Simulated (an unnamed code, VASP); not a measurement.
# Two plane-wave programs on WS2

INCAR

```
  PREC = Accurate
  ENCUT = 520
  EDIFF = 1E-7
  ISMEAR = 0
  SIGMA = 0.04
  LREAL = F
  LASPH = T
  NELM = 100
  ALGO = Fast
  ISIF = 2
  LWAVE = F
  LCHARG = T
  LDIPOL = T
  IDIPOL = 3
  DIPOL = 0.5 0.5 0.430
  GGA = PS
  IVDW = 12
  LELF = T
  LVHAR = T
  LVACPOTAV = T
  NBANDS = 20
```

File KPOINTS:

```
regular mesh
0
Gamma
  12 12 1
```

The input POSCAR:

```
WS2
1.0
    3.1788996556      0.0000000000      0.0000000000
   -1.5894498278      2.7530078579      0.0000000000
    0.0000000000      0.0000000000     21.3400000000
S W
2 1
Direct
    0.6666666667      0.3333333333      0.3577073666
    0.6666666667      0.3333333333      0.5031260313
    0.3333333333      0.6666666667      0.4304549618
```

Input for the unnamed code:

```yaml
crystal:
  lattice:
    - [3.1788996556, 0.0, 0.0]
    - [-1.5894498278, 2.7530078579, 0.0]
    - [0.0, 0.0, 21.34]
  atoms:
    - { symbol: S, position: [0.6666666667, 0.3333333333, 0.3577073666] }
    - { symbol: W, position: [0.3333333333, 0.6666666667, 0.4304549618] }
    - { symbol: S, position: [0.6666666667, 0.3333333333, 0.5031260313] }
basis:
  ecutwfc: 420
kpoints:
  mp_grid: { grid: [12, 12, 1] }
hamiltonian:
  xc: pbesol
  dispersion: d3bj
scf:
  occupations: { method: gaussian, width: 0.04 }
  n_extra_bands: 7
  max_iter: 160
output:
  forces: true
  eigenvalues: true
  write_density: true
  write_potential: true
  elf: true
  volumetric_format: npy
efield:
  axis: 3
  dipole_correction: true
```

Alike in both runs: task single point; functional PBEsol; dispersion D3(BJ); k mesh 12 × 12 × 1; occupations gaussian, width 0.04 eV; no spin polarisation.

|  | VASP | unnamed code |
| --- | --- | --- |
| version | VASP 6.6.1 | unnamed code |
| potentials or method | VASP PAW PBE potentials, release 64 (S, W_sv) | scalar-relativistic, plane waves, PAW |
| plane-wave cutoff (eV) | 520 | 420 |
| valence electrons in the cell | 26 | 26 |

The unnamed code gave:

- gap on the k mesh at the Fermi level (eV): 1.74
- least direct gap on the mesh (eV): 1.78
- rms of the force components (eV/Å): 0.013

Task: What did VASP give for the same quantities?

Result: gap on the k mesh at the Fermi level (eV): 1.76; least direct gap on the mesh (eV): 1.78; rms of the force components (eV/Å): 0.021.

The functional is the same, so the differences come from potentials, cutoffs and numerics.

Caveats: the PAW data sets were made with another functional, which shifts forces and pressure a little (VASP); spin-orbit coupling is left out, which moves the levels of the heavy elements.

Time and hardware:

- unnamed code: 1.4 s of wall time on 2 threads of an AMD EPYC 9R45 (Zen 5), started by `dft run input.yaml --threads 2 --pin off --max-ram 5120MiB --backend cpu --events-out ev --progress --plain --runs-dir out`.

Each time is that of a single run on a shared host, so it is rough. A time includes anything else that the run computed. The unnamed code was a development build.
